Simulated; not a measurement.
Level of theory: DFT PBE, scalar-relativistic, plane waves, PAW. All cells share a 420 eV cutoff and Γ-centred k meshes spaced about 0.3 Å⁻¹ or finer (0.25 for metals, 2π included). Collinear spin where magnetic atoms keep a moment.

These are static total energies at zero pressure.

Two forms of Ag2O were relaxed alike.

A. (no moments)

```
Ag O
1.0
     2.99174   -3.02844    0.00000
     2.99174    3.02844    0.00000
    -1.86045    0.00000    2.81727
Ag O
2 1
Direct
  0.50000 0.00000 0.50000
  0.00000 0.50000 0.50000
  0.00000 0.00000 0.00000
```

B. (ferromagnetic moments up to 0.2 μB)

```
Ag O
1.0
     3.15364    0.00000    0.00000
    -1.57682    2.73113    0.00000
     0.00000    0.00000   10.25882
Ag O
4 2
Direct
  0.66667 0.33333 0.76753
  0.33333 0.66667 0.26753
  0.00000 0.00000 0.97967
  0.00000 0.00000 0.47967
  0.33333 0.66667 0.62780
  0.66667 0.33333 0.12780
```

Question: Which form is favoured at zero pressure, and by what margin per atom?

Answer: A is lower, by 41 meV/atom. A has space group C2/m (No. 12), 17.0 Å³/atom and no gap on its mesh; B has space group P6_3mc (No. 186), 14.7 Å³/atom and no gap. Counting O atoms around Ag (those within 1.25 times the shortest such distance or 1.15 times the sum of covalent radii), A has Ag 2 and B has Ag 3. Their magnetic states differ too. The lower one is the more open, so pressure narrows the difference. In A, Ag is surrounded by 2 O at 2.14 Å and 6 Ag at 2.99–3.04 Å; O is surrounded by 4 Ag at 2.14 Å. In B, Ag on its first site is surrounded by 3 O at 2.32 Å, 3 Ag at 2.84 Å and 6 Ag at 3.15 Å; Ag on its second site is surrounded by 3 O at 2.37 Å, 3 Ag at 2.84 Å and 6 Ag at 3.15 Å; O is surrounded by 6 Ag at 2.32–2.37 Å. Both come from trial cells of a structure search, whose lowest cell (cuprite type, Pn-3m, 18.6 Å³/atom) lies 108 meV/atom below the lower of the two. The part of the Crystallography Open Database at hand lists Ag2O in space groups No. 164, 224; no cell shown has one of them.

The zero gap of C2/m may come from the functional, which often closes small gaps. Another magnetic order may lie lower. Trial moments fell under 0.15 μB along the way in C2/m; another start might hold them. Cells relaxed within their symmetry can be saddle points. Some structure types and database cells were kept out of the candidates from the start, so a known form may be missing.

Wall times, where recorded: PBE single point (2 runs, 3 atoms), 4.1 to 4.2 s each; PBE cell relaxation (3 runs, 3 to 6 atoms), 12 s to 2.2 min each. They ran on one thread of Intel Xeon 6975P-C (Granite Rapids). Launch command: `dft run input.yaml --threads 1 --pin off --max-ram 2560MiB --backend cpu --events-out ev --progress --plain --runs-dir out`. The times give a sense of scale, and aren't a controlled comparison. The hosts were shared, and the program was a development build.
